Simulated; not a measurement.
# Two states of Ba2CoWO6

```xyz
10
Lattice="5.7647 0.0000 0.0000 0.0607 -5.6323 0.0000 0.0000 0.0000 19.3585" Properties=species:S:1:pos:R:3 pbc="T T T"
Ba    0.6830   -2.0316    8.6141
Ba    3.3942   -5.1255    8.6868
Co    3.4267   -2.2643   10.8068
O     2.4110   -4.0497   10.7866
O     4.9906   -3.8477   10.6429
O     4.9700   -0.5907   10.8585
O     1.9061   -0.9003   10.7357
O     0.6659   -4.9340    8.5791
O     3.6136   -2.0915    8.5000
W     0.5755   -4.9891   10.7181
```

Method: PBE, dipole correction along c; PAW, plane waves to 420 eV, 3×3×1 (shifted by 0.5, 0, 0 steps) mesh, fermi-dirac occupations (width 0.1 eV), atoms fixed.

State A: Co3 up (collinear spin). State B: no moments (no spin polarisation).

Q: Compare the two self-consistent states.

A: State A is lower by 105.5 meV an atom at zero smearing; in free energy at this smearing B lies +97.4 meV an atom from A.

```tsv
state	free energy (meV/atom)	largest moment in a small sphere (μB)	net moment (μB/cell)	gap on mesh (eV)	pressure (GPa)	largest force (eV/Å)
A	0.0	2.40	3.00	0.39	-2.0	5.70
B	97.4	0.00	0.00	metal	-2.4	5.39
```

Origin: a slab in vacuum, so it need not be a known compound. Caveats: the exchange-correlation potential is rough where the density is thin; an odd or shifted mesh can miss the band edges, so this level's true gap may be smaller; no spin-orbit coupling, which can shift this gap by tenths of an eV; atoms or cell far from equilibrium; gaps of Fe, Co and Ni magnets come out low on these datasets; stress is the mean over slab and vacuum; odd electron count without spin polarisation, so a magnetic state may lie lower; the k mesh is coarse if the cell is a metal.

Of two timed runs behind this (inputs of 10 atoms), the shorter needed 31 s of wall time and the longer 41 s, on 4 threads (processor not recorded). The program was a development build.
